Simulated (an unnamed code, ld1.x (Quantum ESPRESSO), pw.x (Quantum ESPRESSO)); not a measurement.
**From atom to crystal: PAW potential for zirconium (Zr)**

* Element: zirconium (Zr)
* Generator: ld1.x (Quantum ESPRESSO) 7.5
* Type: PAW
* Functional: PBE
* Relativity: scalar-relativistic
* Frozen core: [Ar] 3d10
* Valence charge: 12
* Reference configuration: 4s2 4p6 4d2 5s1.75 5p0.25
* Partial waves: 4s (bound): rcut 1.75, rcutus 2.10 bohr; 5s (bound): rcut 1.75, rcutus 2.10 bohr; 4p (bound): rcut 1.95, rcutus 2.60 bohr; 5p (bound): rcut 1.95, rcutus 2.60 bohr; 4d (bound): rcut 1.90, rcutus 2.45 bohr; 4d channel at 1.75 Ry: rcut 1.90, rcutus 2.45 bohr
* Local potential: all-electron potential smoothed inside 2.00 bohr (lloc = -1)
* Core correction: Bessel-smoothed model core, default radius (core density twice the valence density)
* Augmentation charge: PSQ, radius 1.95 bohr

Crystal test: bcc Zr in pw.x 7.5, no spin, 13³ k-points, Fermi–Dirac smearing 0.01 Ry, cutoffs 40/320 Ry. The lattice is a test structure that the element need not adopt, and mesh and smearing are coarse.

pw.x input:

```
&control
  calculation='scf', prefix='x', pseudo_dir='./', outdir='./tmp', tstress=.true., disk_io='low'
/
&system
  ibrav=0, nat=1, ntyp=1, ecutwfc=40, ecutrho=320, nbnd=14,
  occupations='smearing', smearing='fd', degauss=0.01
/
&electrons
  conv_thr=1e-09, mixing_beta=0.4, electron_maxstep=70
/
ATOMIC_SPECIES
Zr 1.0 Zr.UPF
CELL_PARAMETERS angstrom
  -1.79344322 1.79344322 1.79344322
  1.79344322 -1.79344322 1.79344322
  1.79344322 1.79344322 -1.79344322
ATOMIC_POSITIONS crystal
Zr 0.0000 0.0000 0.0000
K_POINTS automatic
13 13 13 0 0 0
```

```bash
pw.x < Zr.scf.in > Zr.scf.out
```

Task: How does the run end?

Result: Failed (cdiaghg: S matrix not positive definite). The atomic test gives a lowest overlap eigenvalue of -1.12 in the p channel. The ghost test of this file was not conclusive. Its overlap operator is not positive definite. Atomic configuration tests: test run stopped at test 4 of 7 (negative rho). The log shows:

```
Message from routine setup:
     using ibrav=0 with symmetry is DISCOURAGED, use correct ibrav instead
     lattice parameter (alat)  =       5.8701  a.u.
     unit-cell volume          =     155.7111 (a.u.)^3
     number of electrons       =        12.00
     number of Kohn-Sham states=           14
     kinetic-energy cutoff     =      40.0000  Ry
     charge density cutoff     =     320.0000  Ry
     scf convergence threshold =      1.0E-09
     Exchange-correlation= SLA  PW   PBX  PBC
     number of k points=    84  Fermi-Dirac smearing, width (Ry)=  0.0100
     Error in routine cdiaghg (25):
     S matrix not positive definite
```
